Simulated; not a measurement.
All numbers below come from DFT PBE, scalar-relativistic, plane waves, PAW. Settings: cutoff 420 eV, Γ-centred meshes spaced at most about 0.3 Å⁻¹ (2π included), Gaussian smearing. No spin polarisation.

All energies are static (0 K, no zero-point motion).

Compare these two cells of Zn3Se2S, each relaxed at this level.

A.

```cif
data_structure
_symmetry_space_group_name_H-M 'P6_3mc'
_symmetry_Int_Tables_number 186
_cell_length_a 3.9800
_cell_length_b 3.9800
_cell_length_c 19.6089
_cell_angle_alpha 90.000
_cell_angle_beta 90.000
_cell_angle_gamma 120.000
_cell_volume 269.00
loop_
_atom_site_label
_atom_site_type_symbol
_atom_site_symmetry_multiplicity
_atom_site_Wyckoff_symbol
_atom_site_fract_x
_atom_site_fract_y
_atom_site_fract_z
_atom_site_occupancy
Zn1 Zn 2 b 0.33333 0.66667 0.99705 1
Zn2 Zn 2 b 0.33333 0.66667 0.34000 1
Zn3 Zn 2 b 0.33333 0.66667 0.66851 1
Se1 Se 2 b 0.33333 0.66667 0.12402 1
Se2 Se 2 b 0.33333 0.66667 0.79503 1
S1 S 2 b 0.33333 0.66667 0.46039 1
```

B.

```cif
data_structure
_symmetry_space_group_name_H-M 'P6_3mc'
_symmetry_Int_Tables_number 186
_cell_length_a 3.9838
_cell_length_b 3.9838
_cell_length_c 19.5554
_cell_angle_alpha 90.000
_cell_angle_beta 90.000
_cell_angle_gamma 120.000
_cell_volume 268.78
loop_
_atom_site_label
_atom_site_type_symbol
_atom_site_symmetry_multiplicity
_atom_site_Wyckoff_symbol
_atom_site_fract_x
_atom_site_fract_y
_atom_site_fract_z
_atom_site_occupancy
Zn1 Zn 2 a 0.00000 0.00000 0.00012 1
Zn2 Zn 2 b 0.33333 0.66667 0.17159 1
Zn3 Zn 2 b 0.66667 0.33333 0.32862 1
Se1 Se 2 a 0.00000 0.00000 0.12693 1
Se2 Se 2 b 0.66667 0.33333 0.45561 1
S1 S 2 b 0.33333 0.66667 0.29213 1
```

Question: Which form is favoured at zero pressure, and by what margin per atom?

Answer: They are level within the accuracy (3 meV/atom apart, with B the lower in these runs). A has Se and S ordered on wurtzite sites, space group P6_3mc (No. 186), 22.4 Å³/atom and a gap of 1.30 eV on its mesh; B has space group P6_3mc (No. 186), 22.4 Å³/atom and a gap of 1.26 eV. In A, around Zn on its first site lie 3 S at 2.41 Å and 1 Se at 2.49 Å; Se on its first site is surrounded by 4 Zn at 2.46–2.49 Å; S is surrounded by 4 Zn at 2.36–2.41 Å; 3 more sites not described. In B, Zn on its first site is surrounded by 4 Se at 2.46–2.48 Å; Se on its first site is surrounded by 4 Zn at 2.46–2.48 Å; around S lie 4 Zn at 2.36–2.41 Å; 3 more sites not described. Both come from invented guesses.

Kohn–Sham gaps at this level usually fall short of measured ones. Cells relaxed within their symmetry can be saddle points.
